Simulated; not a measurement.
## What a trial cell of KHg relaxes into

Level of theory: DFT PBE, scalar-relativistic, plane waves, PAW.

The start puts KHg on the tungsten carbide structure type (P-6m2, No. 187), with K in place of W, Hg in place of C, at a guessed volume.

Input of the last, converged step (default PAW datasets):

```yaml
crystal:
  lattice:
    - [4.5775507048, 0.0, 0.0]
    - [-2.2887753524, 3.9642751975, 0.0]
    - [0.0, 0.0, 4.8728563717]
  atoms:
    - { symbol: K, position: [0.0, 0.0, 0.0] }
    - { symbol: Hg, position: [0.6666666667, 0.3333333333, 0.5] }
basis:
  ecutwfc: 420
kpoints:
  mp_grid: { grid: [12, 12, 12] }
hamiltonian:
  xc: pbe
scf:
  occupations: { method: gaussian, width: 0.1 }
output:
  forces: true
  stress: true
  eigenvalues: true
relax:
  adjacent_minimum: "off"
  f_tol: 0.01
  max_steps: 80
  cell: { stress_tol: 0.05 }
```

Launched as:

```bash
dft run input.yaml --threads 1 --pin off --max-ram 2560MiB --backend cpu --events-out ev --progress --plain --runs-dir out
```

It took 14 s on 1 thread of AMD EPYC 9R45 96-Core Processor (Zen 5), with other jobs on the host, peak memory 0.56 GiB.

End of the output:

```
SCF converged after 5 iterations
Free energy (F): -15351.510339 eV
Harris-Foulkes:  -15351.510339 eV  (|F-HF|=7.28e-12)
Internal energy: -15351.500446 eV  (E = F + TS)
E sigma→0 (E₀):  -15351.505392 eV
Entropy (-TS):   -0.009893 eV (-4.947 meV/atom)
Fermi energy:    5.502189 eV
--- Per-component energies (eV) ---
  E_band       = -689.105793
  E_kinetic    = 858.162994
  E_local      = -4408.629305  (includes V_loc(G=0)·N_el)
  E_nonlocal   = 84.988748
  E_hartree    = 1837.720187
  E_xc         = -354.784731
  E_vxc        = -425.897453  (∫ρ·V_xc dr)
  E_paw        = -10727.322035  (= ΣΔE_a)
  E_vpaw       = -473.172248  (= ΣTr[D̂ρ^β])
  E_aug_tail   = 0.000915  (compensation charges beyond the density's cutoff)
  E_ewald      = -2641.637219
  E_smearing   = -0.009893  (= −TS)
  E_closure    =  0.000000  (closes the sum)
  Σ components = -15351.510339   (vs F -15351.510339, Δ=0.00e0)
--- Forces (eV/Å), atoms counted from 1 ---
  atom   1  K      0.00000000     0.00000000     0.00000000
  atom   2  Hg     0.00000000     0.00000000     0.00000000
  max |Σ_I F_I| component: 1.39e-17 eV/Å
--- Stress (GPa, compression-positive) ---
       -0.011369       0.000000       0.000000
        0.000000      -0.011369       0.000000
        0.000000       0.000000       0.025238
  P = ⅓ Tr σ = 0.0008 GPa (0.008 kbar)
--- Relaxed structure (1 steps of the walk, 1 accepted, 1 SCFs on fresh bases) ---
  F+E_penalty+E_count = -15351.51033886 eV   max|allowed force component| = 1.619e-17 eV/Å   (the final SCF, on the basis selected at the relaxed cell)
  cell:  # Å, volume = 88.4261 Å³
    - [4.577551, 0.0, 0.0]
    - [-2.288775, 3.964275, 0.0]
    - [0.0, 0.0, 4.872856]
  atoms:
    - { symbol: K, position: [0.000000, 0.0, 0.0] }
    - { symbol: Hg, position: [0.666667, 0.333333, 0.5] }
```

Total energies depend on the potentials used, so only differences within one code and one set of settings carry meaning.

The result has space group P-6m2 (No. 187). Around K lie 6 Hg at 3.59 Å; around Hg lie 6 K at 3.59 Å.

Against the elements it lies at -0.14 eV/atom. The zero of energy is the elements' standard structures at the same level; no fitted shifts are applied.

For metals, differences of a few meV/atom aren't resolved. Spin–orbit coupling is left out.

A later test with randomly moved atoms lowered the energy by 73 meV/atom on a coarse mesh, so it isn't stable against such moves and is likely a saddle point held by symmetry.